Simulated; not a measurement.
Level of theory: DFT PBE, scalar-relativistic, plane waves, PAW. All cells share a 420 eV cutoff and Γ-centred k meshes spaced at most about 0.3 Å⁻¹ (about 0.25 or finer for metals, 2π included). No spin polarisation.

These are static total energies at zero pressure.

Two relaxed structures of GeP5:

A.

```
Ge P
1.0
     4.89723    0.00000    0.00000
    -2.44861    4.24112    0.00000
     0.00000    0.00000    4.74306
Ge P
1 5
Direct
  0.00000 0.00000 0.00000
  0.33333 0.66667 0.00000
  0.66667 0.33333 0.00000
  0.50000 0.00000 0.50000
  0.50000 0.50000 0.50000
  0.00000 0.50000 0.50000
```

B.

```
Ge P
1.0
     0.00000    3.70664    3.70664
     3.70664    0.00000    3.70664
     3.70664    3.70664    0.00000
Ge P
1 5
Direct
  0.00000 0.00000 0.00000
  0.75000 0.75000 0.75000
  0.38862 0.83413 0.38862
  0.38862 0.38862 0.83413
  0.38862 0.38862 0.38862
  0.83413 0.38862 0.38862
```

Question: Which is lower in energy, and by how much?

Answer: A is lower, by 25 meV/atom. A has space group P6/mmm (No. 191), 16.4 Å³/atom and no gap on its mesh; B has space group F-43m (No. 216), 17.0 Å³/atom and no gap. Counting P atoms around Ge (those within 1.25 times the shortest such distance or 1.15 times the sum of covalent radii, 1.27 where that leaves under three; a plus sign parts nearer from farther groups; the shortest distance is added where it exceeds 1.18 times the sum of covalent radii), A has Ge 6+12 from 2.8 Å and B has Ge 16 from 3.1 Å. A holds P–P nets (shortest 2.45 Å); B holds P–P units of three or more atoms (shortest 2.34 Å). Even the lower one lies +0.71 eV/atom against the reference forms of the elements (uncorrected), so neither is stable at this level. Both come from invented guesses. The lowest form computed isn't among them: it has space group P6/mmm (No. 191), 17.4 Å³/atom and lies 274 meV/atom below the best shown.

The k mesh leaves some 4 meV/atom of noise in the energy of each metallic cell. No dispersion correction is applied, so the spacing and binding between layers, chains or molecules are poorly described (P6/mmm), and this can change margins and order among such cells. In P6/mmm, F-43m an odd number of electrons in the primitive cell allows no gap without spin; a larger cell or a magnetic state could open one. Cells relaxed within their symmetry can be saddle points. Some candidate types were left out of the draw beforehand, so a known form may be missing.
